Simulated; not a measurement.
The cell is an ordered 8-atom cell of InGaAs2 on the zincblende lattice (R3m); cell and atoms were relaxed with r2SCAN. The symmetry is R3m (No. 160, trigonal); a = 4.165 Å, c = 40.925 Å in the conventional setting, 25.62 Å³ an atom. Ga has 4 As at 2.45–2.52 Å; Ga has 4 As at 2.46–2.52 Å; In has 4 As at 2.59–2.64 Å; In has 4 As at 2.59–2.63 Å; As has 4 Ga at 2.46–2.52 Å; As has 3 Ga at 2.52 Å and 1 In at 2.64 Å; As has 4 In at 2.59–2.63 Å; As has 1 Ga at 2.45 Å and 3 In at 2.59 Å.

The questions ask for values computed with an electronic-structure code on this geometry. The cell comes from a prototype generator: it can be a known phase or a hypothetical one. No magnetic order is allowed.

Task: Is there a gap with PBE, and of what kind?

Result: PBE gives a gap of zero: filled and empty bands touch at Γ.

Task: How does the gap change from PBE to PBE+SOC (8×8×8)?

Result: The PBE+SOC gap is indirect, 0.01 eV (Γ–T (0.25 of the way from Γ) to Γ–T (0.10 of the way from Γ)), below the direct gap of 0.07 eV at Γ–T (0.25 of the way from Γ). (With 0.02 eV of smearing so small a gap leaves both edges partly filled, and it could close between the points sampled.)

Task: What does r2SCAN give for the gap (8×8×8 mesh)?

Result: With r2SCAN the gap is 0.15 eV and direct, at Γ.

Task: What does HSE06 give for the gap (4×4×4 mesh)?

Result: With HSE06 the gap is 0.51 eV and direct, at Γ.

Task: Roughly how does the cost of the HSE06 run (4×4×4) compare with r2SCAN's (8×8×8)?

Result: About 7 times as much (18 core-minutes against 2.7 core-minutes, on 4 threads of Intel(R) Xeon(R) CPU @ 2.60GHz (Ice Lake), on a shared host).

Task: What do these levels agree on?

Result: The levels disagree on the kind of gap: direct with r2SCAN, HSE06; indirect with PBE+SOC; zero gap with PBE.

Only the levels marked +SOC include spin-orbit coupling.

Small gaps with spin-orbit coupling can be splittings of inverted bands, not the fundamental gap; semilocal functionals often invert bands that the real crystal keeps in order.

Gaps under 0.1 eV (PBE+SOC) can't be told from a closed one: the bands may be in normal order or already inverted, which a gap's size doesn't show.
